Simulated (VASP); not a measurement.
Runs of VASP 6.6.1 on PrS2. Symmetry: Fm-3m, No. 225, cubic system. Conventional cell: a = 6.471 Å, b = 6.471 Å, c = 6.471 Å, α = 90.00°, β = 90.00°, γ = 90.00°. Pr (site symmetry m-3m) is surrounded by 8 S at 2.80 Å. S (site symmetry -43m) is surrounded by 4 Pr at 2.80 Å. The cell comes from a database or a generator and needn't be the stable form of this composition.

```csv
level,spin,U,gap on the mesh (eV),pressure (GPa),moment (μB)
LDA+U,"collinear, ferromagnetic start",Pr f U = 7 eV,none,0.6,1.19
PBE+U,"collinear, random start",Pr f U = 5 eV,none,7.8,1.46
LDA+U,"collinear, ferromagnetic start",Pr f U = 4 eV,none,0.7,1.41
PBE+U,"collinear, ferromagnetic start",Pr f U = 5 eV,none,(a),(b)
LDA+U,"collinear, random start",Pr f U = 4 eV,none,0.7,1.41
LDA+U,"collinear, zero start",Pr f U = 4 eV,none,0.4,1.41
LDA+U,"collinear, random start",Pr f U = 7 eV,none,3.3,1.59
```

Alike in all rows: task single point; potentials or basis VASP PAW PBE potentials, release 64 (Pr, S); cell as given; k mesh 5 × 5 × 5; cutoff (eV) 520; smearing gaussian 0.05 eV.

**Question.** Estimate the missing entries.

**Answer.** (a) 7.4; (b) 1.47.

Caveats: the magnetic or orbital state may not be the lowest; spin-orbit coupling is left out, which moves the levels of the heavy elements; the PAW data sets were made with another functional, which shifts forces and pressure a little (some runs).

A k mesh can miss the band edges, and the runs leave out spin-orbit coupling on Pr.

A gap of «none» marks a metal or a gap under the smearing width.

Not every run made on this cell is shown here.

Wall times with 3 atoms in the input: LDA+U single point (5 runs), 54 to 97 s each; PBE+U single point (2 runs), 2.1 to 2.8 min each. They ran on one MPI rank of AMD EPYC 7R43 (Zen 3) or Intel Xeon Platinum 8559C (Emerald Rapids). Launch command: `mpirun -np 1 vasp_std > vasp.out`. This isn't a like-for-like benchmark. The hosts were shared with other jobs, which can slow a run.
